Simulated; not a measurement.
# Relaxing an invented MgCd3Se4 structure

Computed with DFT PBE, scalar-relativistic, plane waves, PAW. Cutoff 420 eV, Gaussian smearing, Γ-centred meshes. Cell and atoms relax first on a coarse mesh, the cell is then made exact in the group found at 0.06 to 0.08 Å, and last on a converged mesh; the steps can't lower the symmetry of their start. No spin polarisation.

This trial cell of MgCd3Se4 was written down by chemical analogy (Pmn2_1, No. 31). Its size is a guess.

```xyz
16
Lattice="8.5500 0.0000 0.0000 0.0000 7.4000 0.0000 0.0000 0.0000 6.9700" Properties=species:S:1:pos:R:3 pbc="T T T"
Mg    0.0000    6.1664    0.0000
Mg    4.2750    1.2336    3.4850
Cd    2.1375    4.9336    3.4850
Cd    2.1375    2.4664    0.0000
Cd    0.0000    1.2336    3.4850
Cd    4.2750    6.1664    0.0000
Cd    6.4125    4.9336    3.4850
Cd    6.4125    2.4664    0.0000
Se    2.1375    4.9336    6.0987
Se    2.1375    2.4664    2.6138
Se    0.0000    1.2336    6.0987
Se    0.0000    6.1664    2.6138
Se    4.2750    1.2336    6.0987
Se    4.2750    6.1664    2.6138
Se    6.4125    4.9336    6.0987
Se    6.4125    2.4664    2.6138
```

Formation energies are uncorrected and refer to the elements' standard structures at the same level.

Q: Describe the relaxed structure.

A: The symmetry stays Pmn2_1 (No. 31). The volume per atom grows by 5.3 %, from 27.6 to 29.0 Å³. The shortest distance goes from 2.61 Å (Cd–Se and Mg–Se) to 2.60 Å (Mg–Se). Conventional cell: a = 8.697 Å, b = 7.527 Å, c = 7.090 Å. Around Mg lie 4 Se at 2.60 Å; around Cd on a site of symmetry 1 lie 4 Se at 2.68–2.69 Å; around Cd on a site of symmetry m lie 4 Se at 2.68–2.69 Å; Se on a site of symmetry 1 is surrounded by 1 Mg at 2.60 Å and 3 Cd at 2.68–2.69 Å; Se on a site of symmetry m has 1 Mg at 2.60 Å and 3 Cd at 2.68–2.69 Å; 1 more site not described.

```yaml
crystal:
  lattice:
    - [8.69716, 0.00000, 0.00000]
    - [0.00000, 7.52742, 0.00000]
    - [0.00000, 0.00000, 7.09025]
  atoms:
    - { symbol: Mg, position: [0.00000, 0.83285, 0.99891] }
    - { symbol: Mg, position: [0.50000, 0.16715, 0.49891] }
    - { symbol: Cd, position: [0.25030, 0.66687, 0.49999] }
    - { symbol: Cd, position: [0.24970, 0.33313, 0.99999] }
    - { symbol: Cd, position: [0.00000, 0.16469, 0.49943] }
    - { symbol: Cd, position: [0.50000, 0.83531, 0.99943] }
    - { symbol: Cd, position: [0.74970, 0.66687, 0.49999] }
    - { symbol: Cd, position: [0.75030, 0.33313, 0.99999] }
    - { symbol: Se, position: [0.24484, 0.67029, 0.87875] }
    - { symbol: Se, position: [0.25516, 0.32971, 0.37875] }
    - { symbol: Se, position: [0.00000, 0.15871, 0.87826] }
    - { symbol: Se, position: [0.00000, 0.83140, 0.36593] }
    - { symbol: Se, position: [0.50000, 0.16860, 0.86593] }
    - { symbol: Se, position: [0.50000, 0.84129, 0.37826] }
    - { symbol: Se, position: [0.75516, 0.67029, 0.87875] }
    - { symbol: Se, position: [0.74484, 0.32971, 0.37875] }
```

Q: How does it come out in energy, and is it a metal?

A: The energy over the elements is −0.786 eV/atom. The gap on the 4×4×4 mesh of the 16-atom cell is 1.04 eV.

It lies below the elements, which doesn't yet make it stable against other compounds or structures.

The last run used Gaussian smearing of 0.02 eV. Kohn–Sham gaps at this level usually fall short of measured ones. The reference form of Se is held partly by dispersion forces, which this level lacks. A later test with randomly moved atoms came back to the same energy, though modes that don't fit the test's cell weren't probed.

Timing: of two of the runs behind this (PBE cell relaxation; inputs of 16 atoms), the shorter needed 2.9 min of wall time and the longer 21 min, on one thread of Arm Neoverse V1. Launch command: `dft run input.yaml --threads 1 --pin off --max-ram 2560MiB --backend cpu --events-out ev --progress --plain --runs-dir out`. The hosts were shared, so the times are rough. The program was a development build.
